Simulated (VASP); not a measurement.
VASP 6.6.1 run: CuCl

INCAR

```
EDIFF = 1E-7
ISIF = 3
NELM = 120
ISMEAR = -1
EDIFFG = -5E-3
LCHARG = .FALSE.
IBRION = 2
NSW = 40
POTIM = 0.1
ENCUT = 600
LREAL = .FALSE.
METAGGA = MS2
NBANDS = 16
PREC = Accurate
SIGMA = 0.02
LWAVE = .FALSE.
LASPH = .TRUE.
```

KPOINTS

```
KPOINTS created by Atomic Simulation Environment
0
Gamma
8 8 8
0 0 0
```

POSCAR

```
Cu Cl
 1.0000000000000000
     0.0000000000000000    2.5691621960613538    2.5691621960613533
     2.5691621960613538    0.0000000000000000    2.5691621960613533
     2.5691621960613538    2.5691621960613538   -0.0000000000000000
 Cu  Cl
   1   1
Cartesian
  0.0000000000000000  0.0000000000000000  0.0000000000000000
  2.5691621960613533  2.5691621960613533  2.5691621960613529
```

The recommended PBE PAW datasets give the neutral cell 18 valence electrons.

Command

```
mpirun -np 1 vasp_std
```

OSZICAR

```
N       E                     dE             d eps       ncg     rms          rms(c)
DAV:   1     0.925034244956E+02    0.92503E+02   -0.88354E+03   952   0.151E+03
DAV:   2    -0.157913478640E+02   -0.10829E+03   -0.99386E+02  1008   0.268E+02
DAV:   3    -0.234914639972E+02   -0.77001E+01   -0.75401E+01  1216   0.731E+01
DAV:   4    -0.236282566236E+02   -0.13679E+00   -0.13667E+00  1080   0.943E+00
DAV:   5    -0.236322832063E+02   -0.40266E-02   -0.40264E-02  1408   0.175E+00    0.121E+01
DAV:   6    -0.139542934160E+02    0.96780E+01   -0.22921E+01  1152   0.976E+01    0.788E+00
DAV:   7    -0.126868518328E+02    0.12674E+01   -0.40280E+00  1184   0.711E+01    0.327E+00
DAV:   8    -0.125537516993E+02    0.13310E+00   -0.10707E+00   968   0.251E+01    0.101E+00
DAV:   9    -0.125630858835E+02   -0.93342E-02   -0.73070E-02  1152   0.231E+00    0.711E-01
DAV:  10    -0.125607453835E+02    0.23405E-02   -0.36582E-03  1352   0.103E+00    0.276E-01
...
       N       E                     dE             d eps       ncg     rms          rms(c)
DAV:   1    -0.125716804010E+02   -0.24252E-03   -0.45571E-03   928   0.132E+00    0.129E-01
DAV:   2    -0.125712497968E+02    0.43060E-03   -0.14566E-03   928   0.941E-01    0.333E-02
DAV:   3    -0.125713226069E+02   -0.72810E-04   -0.18536E-04   976   0.378E-01    0.217E-02
DAV:   4    -0.125713422267E+02   -0.19620E-04   -0.22455E-05  1424   0.497E-02    0.116E-02
DAV:   5    -0.125713566428E+02   -0.14416E-04   -0.47098E-07  1312   0.151E-02    0.624E-03
DAV:   6    -0.125713758938E+02   -0.19251E-04   -0.33133E-07  1144   0.815E-03    0.519E-04
DAV:   7    -0.125713761533E+02   -0.25950E-06   -0.45783E-08   528   0.223E-03    0.484E-04
DAV:   8    -0.125713760557E+02    0.97613E-07   -0.72917E-09   536   0.118E-03
   6 F= -.12571376E+02 E0= -.12571376E+02  d E =-.120587E-01
```

Standard output (part)

```
POSCAR found type information on POSCAR CuCl
 POSCAR found :  2 types and       2 ions
 LDA part: xc-table for (None), standard interpolation
 POSCAR, INCAR and KPOINTS ok, starting setup
 WAVECAR not read
 entering main loop
 curvature:   0.00 expect dE= 0.000E+00 dE for cont linesearch  0.000E+00
 search vector abs. value=  0.510E-02
 bond charge predicted
 ZBRENT: can't locate minimum, use default step
 trial-energy change:   -0.004185  1 .order   -0.004684   -0.005100   -0.004267
 bond charge predicted
 curvature:  -2.54 expect dE=-0.135E-02 dE for cont linesearch -0.135E-02
 ZBRENT: increasing intervall
 bond charge predicted
 curvature:  11.01 expect dE= 0.418E-01 dE for cont linesearch  0.418E-01
 ZBRENT: bracketing found
 ZBRENT: interpolating
 opt :   5.6341  next Energy=   -12.572233 (dE=-0.129E-01)
 bond charge predicted
 curvature:  -0.35 expect dE=-0.946E-06 dE for cont linesearch -0.946E-06
 ZBRENT: interpolating
 opt :   5.7555  next Energy=   -12.571445 (dE=-0.121E-01)
 bond charge predicted
 curvature:  -2.72 expect dE=-0.610E-07 dE for cont linesearch -0.610E-07
 search vector abs. value=  0.225E-07
 reached required accuracy - stopping structural energy minimisation
```

From OUTCAR

```
k-points           NKPTS =     29   k-points in BZ     NKDIM =     29   number of bands    NBANDS=     16

   NELECT =      18.0000    total number of electrons

   dimension x,y,z NGX =    30 NGY =   30 NGZ =   30
   dimension x,y,z NGXF=    60 NGYF=   60 NGZF=   60

  energy-cutoff  :      600.00
  volume of cell :       32.27
      direct lattice vectors                 reciprocal lattice vectors
     0.000000000  2.526814945  2.526814945    -0.197877570  0.197877570  0.197877570
     2.526814945 -0.000000000  2.526814945     0.197877570 -0.197877570  0.197877570
     2.526814945  2.526814945  0.000000000     0.197877570  0.197877570 -0.197877570

 k-points in reciprocal lattice and weights: KPOINTS created by Atomic Simulation Env
   0.00000000  0.00000000  0.00000000       0.002
   0.12500000  0.00000000  0.00000000       0.016
   0.25000000  0.00000000  0.00000000       0.016
   0.37500000  0.00000000  0.00000000       0.016
   0.50000000  0.00000000  0.00000000       0.008
   0.12500000  0.12500000  0.00000000       0.012
   0.25000000  0.12500000  0.00000000       0.047
   0.37500000  0.12500000  0.00000000       0.047
   ...

 E-fermi :   6.1766

 k-point     1 :       0.0000    0.0000    0.0000
  band No.  band energies     occupation
      1     -12.5780      2.00000
      2       1.9305      2.00000
      3       1.9305      2.00000
      4       1.9305      2.00000
      5       4.1871      2.00000
      6       4.1871      2.00000
      7       4.1948      2.00000
      8       4.1950      2.00000
      9       4.1950      2.00000
     10       6.4539      0.00000
     11      15.6263      0.00000
     12      15.6263      0.00000
     13      15.6264      0.00000
     14      18.4653      0.00000
     15      18.8232      0.00000
     16      18.8232      0.00000

 k-point     2 :       0.1250    0.0000    0.0000
  band No.  band energies     occupation
      1     -12.4709      2.00000
      2       1.0577      2.00000
      3       1.6753      2.00000
      4       1.6754      2.00000
      5       4.2513      2.00000
      6       4.2513      2.00000
      7       4.2975      2.00000
      8       4.4996      2.00000
      9       4.4998      2.00000
     10       7.3059      0.00000
     11      14.3690      0.00000
     12      15.4069      0.00000
     13      15.4071      0.00000
     14      17.0232      0.00000
     15      17.0233      0.00000
     16      18.4543      0.00000

 k-point     3 :       0.2500    0.0000    0.0000
  band No.  band energies     occupation
      1     -12.1944      2.00000
      2      -0.4220      2.00000
      3       1.2184      2.00000
      4       1.2184      2.00000
      5       4.3945      2.00000
      6       4.3945      2.00000
      7       4.4530      2.00000
      8       5.1064      2.00000
      9       5.1066      2.00000
     10       8.7012      0.00000
     11      12.9754      0.00000
     12      13.9806      0.00000
     13      13.9809      0.00000
     14      17.5097      0.00000
     15      17.5098      0.00000
     16      18.1268      0.00000

 ...

  Total        0.0012442      0.0012442      0.0012442      0.0000000      0.0000000      0.0000000
  in kB        0.0617827      0.0617827      0.0617827      0.0000000      0.0000000      0.0000000
  external PRESSURE =       0.0617827 kB  Pullay stress =       0.0000000 kB

 POSITION                                       TOTAL-FORCE (eV/Angst)
 -----------------------------------------------------------------------------------
      2.52681     -0.00000      2.52681        -0.000000      0.000000      0.000000
      2.52681      2.52681      2.52681         0.000000     -0.000000     -0.000000
 -----------------------------------------------------------------------------------
    total drift:                                0.000000      0.000000      0.000000

  FREE ENERGIE OF THE ION-ELECTRON SYSTEM (eV)
  ---------------------------------------------------
  free  energy   TOTEN  =       -12.5713760557 eV

  energy  without entropy=      -12.5713760532  energy(sigma->0) =      -12.57137605
```

| ionic step | ΔE (meV/atom) | volume (Å³) | largest force (eV/Å) | pressure (GPa) | electronic steps |
| --- | --- | --- | --- | --- | --- |
| 1 | 0.0 | 33.92 | 0.000 | -2.80 | 21 |
| 2 | -2.1 | 33.63 | 0.000 | -2.37 | 12 |
| 3 | -5.8 | 32.76 | 0.000 | -0.94 | 13 |
| 4 | -0.1 | 31.08 | 0.000 | 2.64 | 14 |
| 5 | -6.1 | 32.30 | 0.000 | -0.07 | 13 |
| 6 | -6.0 | 32.27 | 0.000 | 0.01 | 8 |

It converged. Results: relaxed cell vector lengths 3.573, 3.573, 3.573 Å; relaxed cell volume 32.27 Å³.

On sound settings the PBEsol relaxation ends at 31.40 Å³.

The run took about 6.3 min on one core of a shared host (Intel Xeon Platinum 8488C) and held 0.19 GiB at most.
